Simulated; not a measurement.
Values are calculated unless marked as measured or tabulated.
# RbPrSe2: how the model chosen sets U in constrained RPA

```yaml
crystal:
  lattice:
    - [2.17567, 1.25612, 7.88884]
    - [-2.17567, 1.25612, 7.88884]
    - [0.00000, -2.51225, 7.88884]
  atoms:
    - { symbol: Rb, position: [0.50000, 0.50000, 0.50000] }
    - { symbol: Pr, position: [0.00000, 0.00000, 0.00000] }
    - { symbol: Se, position: [0.26630, 0.26630, 0.26630] }
    - { symbol: Se, position: [0.73370, 0.73370, 0.73370] }
```

Static constrained RPA on plane waves and PAW, scalar-relativistic, on a state without spin or U. Transitions among the bands of the window are left out of the screening, since a model of those bands treats them itself; v1 is the nominal top filled band and c1 the next. U, U′ and J are Kanamori averages: repulsion in one orbital, between two orbitals, and their exchange. F0 and J̄ are the shell's Slater averages, which DFT+U uses. Model «f» holds the Pr 4f shell alone, «f and p» the ligands' p shells too.

Problem. What interactions result on the Pr 4f shell?

Solution. 
```tsv
functional	cutoff (eV)	model	window	screening to	empty bands	k and q mesh	U (eV)	U′ (eV)	J (eV)	F0 (eV)	J̄ (eV)	bare U (eV)	bare J (eV)
PBE	420	f	v1 to c6	100 eV	234	4×4×4	4.70	3.61	0.51	3.77	0.67	23.50	0.63
PBE	420	f and p	v7 to c6	100 eV	234	4×4×4	7.58	6.45	0.53	–	–	24.28	0.65
LDA	420	f and p	v7 to c6	100 eV	234	4×4×4	7.35	6.22	0.53	–	–	24.23	0.65
```

Screening cuts U from 23.5 to 4.7 eV, but J only from 0.63 to 0.51 eV (PBE, f model): exchange comes from the aspherical part of the shell's charge, which the surroundings hardly screen. With PBE the f and p model gives 2.9 eV more than the f model: transitions between the ligands' p bands and the f bands then belong to the model and no longer screen, and the orbitals come out more compact, with a bare U 0.8 eV higher. A U from one model can't be used in the other. Going from PBE to LDA changes U by -0.23 eV in the f and p model. Of 4 runs of this kind 1 is left out: 1 didn't converge.

Caveats: coarse k-point mesh; it rests on a state without spin or U, which isn't the ground state of the open shell; no bound on the sum over bands; the cell was built on a prototype listed for this compound, which may not be its ambient form.

Wall time of the runs with 4 atoms in the input: PBE single point (2 runs), 2.7 to 3.3 min each; LDA single point, 3.4 min. They ran on 4 threads of Arm Neoverse V1. Launch command: `dft run input.yaml --threads 4 --pin off --max-ram 6144MiB --backend cpu --events-out ev --progress --plain --runs-dir out`. This isn't a like-for-like benchmark. The hosts were shared with other jobs. The program was a development build.
